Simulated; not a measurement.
Steps from a short run of molecular dynamics on a 2×2×3 supercell (24 atoms) of SiC (rocksalt), relaxed with r2SCAN; forces from PBEsol in a plane-wave code, 4×4×2 mesh, Fermi-Dirac smearing of 0.069 eV, constant energy and volume (NVE), started at 800 K. Spin polarisation is off, nuclei are classical, and the run is far too short for thermal averages. The structure comes from a prototype and may be hypothetical.

Cell vectors in Å:
```
0.0000 4.0277 4.0277
4.0277 0.0000 4.0277
6.0416 6.0416 0.0000
```

**Question.** At 8 fs the positions in Å are
```
Si   0.043  -0.001   0.076
C    1.969   2.044   1.980
Si   2.066   2.028   0.021
C    4.069   3.969   2.031
Si   4.028   4.008  -0.042
C    6.080   6.014   2.031
Si   2.007  -0.034   2.042
C    3.930   1.932   4.124
Si   4.086   2.021   1.979
C    5.956   3.953   4.021
Si   5.988   4.013   2.022
C    8.007   6.050   3.962
Si   0.000   2.012   2.011
C    1.920   4.032   4.010
Si   2.075   4.044   1.953
C    4.008   6.057   4.027
Si   4.049   6.070   1.977
C    5.972   8.063   4.094
Si   2.041   2.091   4.041
C    4.109   3.960   6.053
Si   4.003   4.017   4.042
C    6.032   6.129   6.014
Si   6.016   6.068   4.031
C    8.008   8.006   6.018
```
What are the forces, and how far does the free energy (smearing included) lie above that of step 0, with the atoms on their sites?

**Answer.** 44.7 meV an atom; forces in eV/Å:
```
Si  -1.217  -0.089  -1.088
C    1.323  -0.700   0.460
Si  -1.205  -0.357   0.035
C   -1.539   0.985   0.070
Si  -0.266   0.633   0.005
C   -0.838   0.263   0.406
Si   0.594   0.729  -0.122
C    0.698   1.082  -1.504
Si  -0.908  -0.969   0.954
C    0.886   1.118   0.103
Si   0.927   0.520   0.073
C   -0.120  -0.768   1.230
Si   0.455   0.161   0.504
C    1.992   0.304   0.387
Si  -0.863  -0.524   0.480
C    0.198  -0.555  -0.330
Si  -0.067  -0.221  -0.325
C    0.261   0.097  -1.080
Si  -0.937  -1.160  -0.696
C   -1.228   1.402  -0.415
Si   0.127  -0.522   0.379
C    0.453  -2.067   0.451
Si   0.511   0.053  -0.281
C    0.763   0.586   0.304
```

The PBEsol dynamics run behind this (24 atoms in its input) took 2.2 min (wall time) on 4 threads of Arm Neoverse N1, with a peak memory of 0.8 GiB. Command: `dft run input.yaml --threads 4 --pin off --max-ram 3686MiB --backend cpu --events-out ev --progress --plain --runs-dir out`. The host was shared with other jobs. The program was a development build.
